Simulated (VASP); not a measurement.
# KI, self-consistent run: which settings are enough?

KI, Fm-3m (no. 225), 2 atoms in the cell. RevPBE; PAW potentials I, K_sv (PBE set). VASP 6.6.1.

Wanted: energy within 0.2 meV/atom; levels at the zone centre within 0.003 eV.

What the run is for: comparing ways to start.

Levels at the zone centre: counted from the valence top at that point.

POSCAR:
```
KI
1.0
    0.0000000000      3.5327750000      3.5327750000
    3.5327750000      0.0000000000      3.5327750000
    3.5327750000      3.5327750000      0.0000000000
I K
1 1
Direct
    0.5000000000      0.5000000000      0.5000000000
    0.0000000000      0.0000000000      0.0000000000
```

## How the run starts

| How the run starts | Energy less reference (meV/atom) | Levels at the zone centre, largest deviation (eV) | Time (s) |
|---|---|---|---|
| from scratch: 13 SCF iterations | 0.00 | 0.0000 | 9.3 |
| density of a coarse mesh (ICHARG 1): 14 + 10 SCF iterations (time of both runs) | 0.00 | 0.0000 | 13 |
| orbitals of a lower cutoff (ISTART 1): 14 + 6 SCF iterations (time of both runs) | 0.00 | 0.0001 | 12 |
| orbitals of a loose run: 10 + 2 SCF iterations (time of both runs) | 0.00 | 0.0015 | 6.4 |

Chosen: from scratch: 13 SCF iterations; orbitals of a loose run: 10 + 2 SCF iterations (time of both runs) would be accurate enough too and is faster here.

The chosen settings are those of the reference run.

Values of the reference run: Levels at the zone centre: 0, 0, 4.225 eV from the valence top at Gamma.

## The input

INCAR:
```
SYSTEM = KI
ALGO = Normal
EDIFF = 1E-6
EFERMI = MIDGAP
ENCUT = 400
GGA = RE
GGA_COMPAT = .FALSE.
ISIF = 2
ISMEAR = 0
LASPH = .TRUE.
LCHARG = .FALSE.
LREAL = .FALSE.
LWAVE = .FALSE.
NELM = 120
PREC = Accurate
SIGMA = 0.03
```

KPOINTS:
```
k-points
0
Gamma
  6 6 6
```

Commands:
```
cat potpaw_PBE.64/I/POTCAR potpaw_PBE.64/K_sv/POTCAR > POTCAR
mpirun -np 1 vasp_std > vasp.out
```

The chosen input took VASP 6.6.1 9.3 s on 1 core (Intel Xeon Platinum 8488C (Sapphire Rapids)), a shared host.

## An input that fails: restart asked without its files

VASP's message: ERROR: charge density could not be read from file CHGCAR for ICHARG>10.

Changes against the starting input:
```
- NELM = 120
+ NELM = 60
+ ICHARG = 11
```
